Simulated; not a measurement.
An input:

```yaml
crystal:
  lattice:
    - [0.0, 2.7835023068, 2.7835023068]
    - [2.7835023068, 0.0, 2.7835023068]
    - [2.7835023068, 2.7835023068, 0.0]
  atoms:
    - { symbol: Ca, position: [0.0, 0.0, 0.0] }
hamiltonian:
  xc: r2scan
  pseudopotentials:
    kind: paw
    paw:
      Ca: "pseudopotentials/Ca.paw"
basis:
  ecutwfc: 500
  fft_grid_basis: typed
kpoints:
  mp_grid: { grid: [10, 10, 10], shift: [0, 0, 0] }
magnetization:
  spin_polarized: false
scf:
  occupations: { method: fermi_dirac, width: 0.6 }
  lower_state_search: "off"
output:
  stress: true
```

Output

```
band count auto-derived: 11 (N_el = 10.0; filled up to band 5; 9 by the electrons, moments and atoms)
Engine: dft, aarch64-unknown-linux-gnu
Pseudopotentials: kind: paw
Pseudopotential: Ca, paw, valence charge 10, recommended cutoff 500 eV (meta_gga) 
Functional definition: r2SCAN
  parameter k0 = 0.174
  parameter k1 = 0.065
  parameter a1 = 4.9479
  exchange = r2scan_x(k0 = k0, k1 = k1, a1 = a1)
  correlation = r2scan_c
Crystal: 1 atoms, lattice volume = 43.133 Å³
Basis set: ecut = 500 eV, 1067 PW (Γ), exchange–correlation on 120×120×120 points (64 copies of the dense FFT grid, shifted against one another)
Bands: 11, of which v1, the nominal top of the filled ones, is band 5 counted from 1 (4 counted from 0)
Symmetry: 48 space group operations
Space group: Fm-3m (ITA 225), of the structure as read, at distance tolerance 3.5e-5 Å
k-points: 47 of 1000
Non-local potential: Ca, projectors of the file, l = 0: 3, l = 1: 2, l = 2: 2
PAW form: soft (Blöchl's): semilocal exchange-correlation on the pseudo side does not see the compensation charge
PAW frozen core: Ca, regenerated for the run's functional (the file was generated under x = pbe(κ = 0.804, μ = 0.2195149727645171), c = pbe(β = 0.06672455060314922))
PAW one-centre angular grid: Ca, 302 points (default); XC on 160 Gauss nodes
Initial density: superposition of atomic densities (neutral atoms: chi_scale 0, normalization atom), corrected by the library's trained network
Initial wavefunctions: pseudopotential atomic-orbital guess
Functional: x = r2scan, c = r2scan; τ floored in thin density (d = 2e-4 eV/Å³)
SCF iter   1: F=-1822.307811 eV  HF=-1822.285926 eV  |F-HF|=2.19e-2  |Δ(HF+E_count)|=         —  Δρ=4.36e-3  dr2=4.57e-3  dr2_τ=1.82e-3  ethr=1.77e-3  ⟨swp⟩=6.2  Hψ=3772  notcnv=0
SCF iter   2: F=-1822.309699 eV  HF=-1822.309566 eV  |F-HF|=1.33e-4  |Δ(HF+E_count)|=   2.36e-2  Δρ=2.66e-3  dr2=2.00e-3  dr2_τ=1.74e-4  ethr=4.57e-5  ⟨swp⟩=2.0  Hψ=1224  notcnv=0
SCF iter   3: F=-1822.309949 eV  HF=-1822.309922 eV  |F-HF|=2.72e-5  |Δ(HF+E_count)|=   3.56e-4  Δρ=5.22e-4  dr2=1.03e-4  dr2_τ=1.99e-5  ethr=2.00e-5  ⟨swp⟩=3.0  Hψ=1035  notcnv=0
SCF iter   4: F=-1822.309988 eV  HF=-1822.309969 eV  |F-HF|=1.86e-5  |Δ(HF+E_count)|=   4.69e-5  Δρ=2.23e-4  dr2=1.38e-5  dr2_τ=1.86e-6  ethr=1.03e-6  ⟨swp⟩=2.3  Hψ=892  notcnv=0
SCF iter   5: F=-1822.309989 eV  HF=-1822.309979 eV  |F-HF|=9.12e-6  |Δ(HF+E_count)|=   1.05e-5  Δρ=9.33e-5  dr2=2.85e-6  dr2_τ=5.93e-7  ethr=1.38e-7  ⟨swp⟩=2.0  Hψ=996  notcnv=0
SCF iter   6: F=-1822.309990 eV  HF=-1822.309990 eV  |F-HF|=2.12e-7  |Δ(HF+E_count)|=   1.05e-5  Δρ=2.55e-5  dr2=2.24e-7  dr2_τ=2.52e-8  ethr=2.85e-8  ⟨swp⟩=2.0  Hψ=887  notcnv=0
SCF iter   7: F=-1822.309990 eV  HF=-1822.309990 eV  |F-HF|=3.50e-9  |Δ(HF+E_count)|=   2.86e-7  Δρ=3.80e-6  dr2=4.81e-9  dr2_τ=7.97e-10  ethr=1.00e-9  ⟨swp⟩=4.1  Hψ=1564  notcnv=0
SCF 1 converged in 7 iterations: F = -1822.309990 eV  dr2 = 4.81e-9
SCF converged after 7 iterations
Free energy (F): -1822.309990 eV
Harris-Foulkes:  -1822.309990 eV  (|F-HF|=3.50e-9)
Internal energy: -1821.089541 eV  (E = F + TS)
E sigma→0 (E₀):  -1821.699766 eV
Entropy (-TS):   -1.220449 eV (-1220.449 meV/atom)
Fermi energy:    4.653803 eV
--- Per-component energies (eV) ---
  E_band       = -183.050934
  E_kinetic    = 276.315247
  E_local      = -856.113128  (includes V_loc(G=0)·N_el)
  E_nonlocal   = 63.317583
  E_hartree    = 287.155314
  E_xc         = -134.831549
  E_vxc        = -191.332972  (∫ρ·V_xc dr)
  E_paw        = -863.750837  (= ΣΔE_a)
  E_vpaw       = -61.219046  (= ΣTr[D̂ρ^β])
  E_aug_tail   = -0.000004  (compensation charges beyond the density's cutoff)
  E_vtau       = 11.672161  (kinetic-family band-sum trace: ∫τ·v_τ [+ j·A + Jᵃ·Aᵃ] dr)
  E_ewald      = -592.961503
  E_core_change = -0.220665  (= ΣΔE_core)
  E_smearing   = -1.220449  (= −TS)
  E_closure    = -0.000000  (closes the sum)
  Σ components = -1822.309990   (vs F -1822.309990, Δ=0.00e0)
--- Stress (GPa, compression-positive) ---
        0.532418      -0.000000       0.000000
       -0.000000       0.532418       0.000000
        0.000000       0.000000       0.532418
  P = ⅓ Tr σ = 0.5324 GPa (5.324 kbar)
```

Command:

```sh
dft run input.yaml --threads 2 --pin off --max-ram 5120MiB --backend cpu --events-out ev --progress --plain --runs-dir out
```

On 2 threads of Arm Neoverse V1 (shared host) this took about 2 s of wall time and 3.8 s of CPU time, with 0.39 GiB at the peak.
